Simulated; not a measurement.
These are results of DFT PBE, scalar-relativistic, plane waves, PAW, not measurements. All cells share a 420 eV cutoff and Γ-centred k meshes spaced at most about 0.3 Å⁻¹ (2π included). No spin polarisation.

These are static total energies at zero pressure.

Compare these two cells of Si3Br, each relaxed at this level.

A.

```
CELL_PARAMETERS angstrom
3.89203 0.00000 0.00000
-1.94601 3.37059 0.00000
0.00000 0.00000 15.23235
ATOMIC_POSITIONS crystal
Si 0.66667 0.33333 0.23279
Si 0.33333 0.66667 0.18265
Si 0.33333 0.66667 0.76721
Si 0.66667 0.33333 0.81735
Si 0.33333 0.66667 0.02598
Si 0.66667 0.33333 0.97402
Br 0.66667 0.33333 0.38008
Br 0.33333 0.66667 0.61992
```

B.

```
CELL_PARAMETERS angstrom
1.95060 1.12618 15.16694
-1.95060 1.12618 15.16694
0.00000 -2.25236 15.16694
ATOMIC_POSITIONS crystal
Si 0.07733 0.07733 0.07733
Si 0.39401 0.39401 0.39401
Si 0.34190 0.34190 0.34190
Si 0.65810 0.65810 0.65810
Si 0.92267 0.92267 0.92267
Si 0.60599 0.60599 0.60599
Br 0.12666 0.12666 0.12666
Br 0.87334 0.87334 0.87334
```

**Question.** Which form is favoured at zero pressure, and by what margin per atom?

**Answer.** B is lower, by 11 meV/atom. A has space group P-3m1 (No. 164), 25.0 Å³/atom and a gap of 0.69 eV on its mesh; B has space group R-3m (No. 166), 25.0 Å³/atom and a gap of 0.90 eV. A and B both hold Si–Si nets. In A, Si on its first site is surrounded by 1 Br at 2.24 Å and 3 Si at 2.37 Å; Si on its second site is surrounded by 4 Si at 2.37–2.39 Å; Br has 1 Si at 2.24 Å; 1 more site not described. In B, Si on its first site is surrounded by 1 Br at 2.24 Å and 3 Si at 2.38 Å; Si on its second site is surrounded by 4 Si at 2.37–2.38 Å; around Br lies 1 Si at 2.24 Å; 1 more site not described. Both come from invented guesses.

Weakly bound directions are ill-defined at this level, which has no dispersion term (P-3m1, R-3m), and this can change margins and order among such cells. Kohn–Sham gaps at this level usually fall short of measured ones. Cells relaxed within their symmetry can be saddle points.
